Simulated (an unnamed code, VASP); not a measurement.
## Cr: VASP beside the unnamed code

```xyz
2
Lattice="2.4393 0.0000 0.0000 -1.2197 2.1125 0.0000 0.0000 0.0000 4.4036" Properties=species:S:1:pos:R:3 pbc="T T T"
Cr    0.0000    1.4084    1.1009
Cr    1.2197    0.7042    3.3027
```

Alike in both runs: task single point; functional BLYP; k mesh 16 × 16 × 8; occupations fermi-dirac, width 0.1 eV; no spin polarisation.

|  | VASP | unnamed code |
| --- | --- | --- |
| version | VASP 6.6.1 | unnamed code |
| potentials or method | VASP PAW PBE potentials, release 64 (Cr_pv) | plane waves (420 eV) with PAW, scalar-relativistic |
| plane-wave cutoff (eV) | 520 | 420 |
| valence electrons in the cell | 24 | 28 |

```tsv
	VASP	unnamed code	unnamed code less VASP
pressure (GPa)	21.5	21.2	-0.24
largest component of the traceless stress (GPa)	2.20	1.84	-0.360
```

With one functional, cell and mesh, what is left measures potentials, basis and numerics. The two sets of potentials don't hold the same shells in valence.

Caveats: so large a pressure means that the cell lies far from this level's equilibrium, or that cutoff or potentials fall short (VASP); the potentials were made for another functional, which shifts forces and pressure (VASP); the run has no spin polarisation. Spin polarisation is off, so any magnetic state and its effect on volume and gap are missing.

How long it took:

- unnamed code: 2.9 s of wall time on 2 threads of an Arm Neoverse V1.

Each time is that of a single run on a host shared with other jobs, which can slow it. A time includes anything else that the run computed. The unnamed code was a development build.
